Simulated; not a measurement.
W, omega (AlB2-type): geometry optimisation

Method: DFT, RPBE, plane waves (420 eV) with PAW, scalar-relativistic. (PAW data from PBE, frozen cores regenerated.)

k-point mesh 8×8×11, Fermi-Dirac smearing 0.1 eV, no spin polarisation. Cell and atoms relax.

Starting structure:

```yaml
crystal:
  lattice:
    - [4.4740055658, 0.0, 0.0]
    - [-2.2370027829, 3.8746024767, 0.0]
    - [0.0, 0.0, 2.7425654118]
  atoms:
    - { symbol: W, position: [0.0, 0.0, 0.0] }
    - { symbol: W, position: [0.3333333333, 0.6666666667, 0.5] }
    - { symbol: W, position: [0.6666666667, 0.3333333333, 0.5] }
hamiltonian:
  xc: rpbe
  pseudopotentials:
    kind: paw
    paw:
      W: "pseudopotentials/W.paw"
basis:
  ecutwfc: 420
  fft_grid_basis: typed
kpoints:
  mp_grid: { grid: [8, 8, 11], shift: [0, 0, 0] }
magnetization:
  spin_polarized: false
scf:
  occupations: { method: fermi_dirac, width: 0.1 }
relax:
  max_steps: 60
  f_tol: 0.01
  cell: {}
output:
  write_density: true
  write_potential: true
  elf: true
  volumetric_format: npy
```

Question: The pressure at the start is 17.2 GPa. By how much does the volume change?

Answer: From 15.85 to 16.77 Å³ per atom, 5.8 %. The final cell has a = 4.707 Å, c = 2.621 Å (c/a = 0.557).

Question: How much energy does the relaxation gain?

Answer: 180.8 meV per atom.

Path of the relaxation (the plane waves are chosen anew near the end, which can shift the energy a little):

```csv
step,E − E(final) (meV/atom),V (Å³/atom),P (GPa),max force (eV/Å)
0,180.77,15.847,17.19,0.000
1,28.34,17.181,-6.40,0.000
2,4.87,17.024,-4.01,0.000
3,0.59,16.776,-0.10,0.000
4,0.49,16.769,-0.03,0.000
5,0.49,16.767,0.00,0.000
6,0.00,16.767,-0.01,0.000
```

Run time: the RPBE relaxation behind this (3 atoms in its input) took 13 s of wall time on 2 threads of Intel Xeon Platinum 8488C (Sapphire Rapids). The host was shared, so the time is rough. The program was a development build.
